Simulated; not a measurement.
Suppose GaOsC6N6 takes space group Fm-3m (No. 225), with Ga on 4b; Os on 4a; C on 24e; N on 24e. Recipe of this trial structure of GaOsC6N6: cyanide-bridged rock-salt net of two metals, 0 guest cations a cell.

The calculation used DFT PBE, scalar-relativistic, plane waves, PAW. Cutoff 420 eV, Γ-centred mesh, Gaussian smearing, collinear spin.

Energies over the elements count from the elements' standard structures at the same level (N₂ as a molecule), with no fitted energy shifts.

Task: Give the relaxed lattice parameters and positions.

Result:

Space group Fm-3m (No. 225). a = 10.459 Å, b = 10.459 Å, c = 10.459 Å, α = 90.00°, β = 90.00°, γ = 90.00°
```
atom  site  symmetry       x       y       z
  Ga    4b      m-3m  0.5000  0.0000  0.0000
  Os    4a      m-3m  0.0000  0.0000  0.0000
   C   24e      4m.m  0.1942  0.0000  0.0000
   N   24e      4m.m  0.3059  0.0000  0.0000
```

Ga has 6 N at 2.03 Å; Os is surrounded by 6 C at 2.03 Å; C is surrounded by 1 N at 1.17 Å and 1 Os at 2.03 Å; around N lie 1 C at 1.17 Å and 1 Ga at 2.03 Å. Another local minimum with the same sites may exist.

Task: Where does its energy lie, and is it a metal?

Result: The energy over the elements is +0.26 eV/atom and the gap on the 6×6×6 mesh of the 14-atom cell is 0 eV (a metal). The net moment per atom is 0.07 μB and the moment by site is Os 0.4 μB. A positive value: parting into the elements would lower its energy.

The last run used collinear spin and Gaussian smearing of 0.10 eV. These runs have no spin–orbit coupling, which can matter for Os. The reference form of C is held partly by dispersion forces, which this level lacks. The magnetic state reached may not be the lowest. A structure relaxed within its symmetry needn't be a true minimum. Site moments count only spheres around the atoms; the net moment includes the space between them.

Wall time of the runs with 14 atoms in the input, where recorded: PBE single point, 55 s; PBE cell relaxation (2 runs), 3.1 to 4.4 min each. They ran on one thread of Arm Neoverse N1. Launch command: `dft run input.yaml --threads 1 --pin off --max-ram 2560MiB --backend cpu --events-out ev --progress --plain --runs-dir out`. The times give a sense of scale, and aren't a controlled comparison. The hosts were shared with other jobs. The program was a development build.
